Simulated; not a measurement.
# MoS2: the cell at several levels of theory

One table from this session's results is given with a row withheld; the runs are named, their logs left out.

Code: an electronic-structure code. PAW datasets, plane waves, zero pressure. No spin polarisation and no zero-point or thermal motion.

### The structure to begin with

In-plane lattice: a = 3.468 Å, b = 3.468 Å, γ = 120.0°; thickness between the outer nuclei 3.39 Å. Mo has 6 S at 2.62 Å; S has 3 Mo at 2.62 Å.

Structure file:

```xyz
3
Lattice="3.4682 0.0000 0.0000 -1.7341 3.0035 0.0000 0.0000 0.0000 18.0000" Properties=species:S:1:pos:R:3 pbc="T T F"
Mo    0.0000    2.0024    9.0000
S     1.7341    1.0012   10.6931
S     1.7341    1.0012    7.3069
```
Periodic in the plane only; c spans the vacuum.

Set-up of the first run:

Contents of input.yaml:

```yaml
crystal:
  lattice:
    - [3.46818458, 0.0, 0.0]
    - [-1.73409229, 3.0035359513, 0.0]
    - [0.0, 0.0, 18.0]
  atoms:
    - { symbol: Mo, position: [0.3333333333, 0.6666666667, 0.5] }
    - { symbol: S, position: [0.6666666667, 0.3333333333, 0.5940627489] }
    - { symbol: S, position: [0.6666666667, 0.3333333333, 0.4059372511] }
  periodic: [true, true, false]
kpoints:
  mp_grid: { grid: [12, 12, 1] }
hamiltonian:
  xc: pbe
scf:
  occupations: { method: fermi_dirac, width: 0.02 }
relax:
  f_tol: 0.005
  cell: {}
output:
  write_density: true
  write_potential: true
  elf: true
  volumetric_format: npy
```

Command:

```bash
$ dft run input.yaml --threads 4 --pin off --max-ram 7372MiB --backend cpu --events-out ev --progress --plain --runs-dir out
```

Steps of the session up to this table: Relaxation with PBE; Relaxation with r2SCAN; Relaxing with PBEsol; LDA: cell and atoms; HSE06: cell and atoms.

One of the session's tables, all rows but one given; the rest of the session is left out.

```
 level  a (Å)  area (Å²/atom)
   PBE  3.185           2.929
r2SCAN      ?               ?
PBEsol  3.141           2.847
   LDA  3.120           2.810
 HSE06  3.150           2.864
```

**Question.** Estimate the row for r2SCAN.

**Answer.** a (Å): 3.184; area (Å²/atom): 2.926. In the column «a (Å)» it lies between HSE06 (3.150) and PBE (3.185).

LDA gives the smallest cell and PBE the largest; they differ by 4.2 % in area, a mean of 2.1 % in length. The meshes differ: PBE 12×12×1, r2SCAN 12×12×1, PBEsol 12×12×1, LDA 12×12×1, HSE06 6×6×1.

Caveats from the session: Warnings in the runs' records: slab cell height set, xc potential rough in thin density.

Wall time of the runs with 3 atoms in the input: PBEsol relaxation, 12 s; LDA relaxation, 12 s; PBE relaxation, 18 s; r2SCAN relaxation, 25 s; HSE06 relaxation, 2.4 min. They ran on 4 threads of Arm Neoverse V2. This isn't a like-for-like benchmark. The hosts were shared, and the program was a development build.
